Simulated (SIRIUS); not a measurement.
The system is NbW.

```
Nb W
1.0
     0.00000    2.67328    2.67328
     2.67328    0.00000    2.67328
     2.67328    2.67328    0.00000
Nb W
1 1
Direct
  0.00000 0.00000 0.00000
  0.50000 0.50000 0.50000
```

The cell was built by a generator and needn't be a form met in nature.

```yaml
Program: SIRIUS 7.10.0
Task: single point
Functional: PBE
Potentials_or_basis: PseudoDojo 0.4.1 PBE standard (scalar relativistic)
Cutoff: 1127 eV
Density_cutoff: 4507 eV
k_mesh: 9 × 9 × 9
Occupations: fermi-dirac, width 0.05 eV
Spin: no spin polarisation
```

On this cell: pressure 1.2 GPa; largest force zero by symmetry; band gap on the k mesh none (metal or under the smearing width).

The same run follows on a disturbed copy (atoms moved at random, drawn with an rms of 0.05 Å):

```
Nb W
1.0
     0.00000    2.67328    2.67328
     2.67328    0.00000    2.67328
     2.67328    2.67328    0.00000
Nb W
1 1
Direct
  0.98900 0.00112 0.01372
  0.49123 0.49590 0.50149
```

**Question.** What does the disturbed cell give?

**Answer.** The energy (extrapolated to zero smearing) moves by +11.2 meV/atom; pressure 1.4 GPa; largest force 0.813 eV/Å; band gap on the k mesh none (metal or under the smearing width).

Forces on the atoms (eV/Å):
```
Nb  -0.697 -0.400 -0.120
W    0.697  0.400  0.120
```

Stress tensor (GPa, compression positive):
```
 1.65 -0.05 -0.02
-0.05  1.37 -0.01
-0.02 -0.01  1.25
```

Of two timed runs behind this (PBE single point; inputs of 2 atoms), the shorter took 76 s of wall time and the longer 12 min, on one thread of Arm Neoverse V1. The hosts were shared with other jobs.
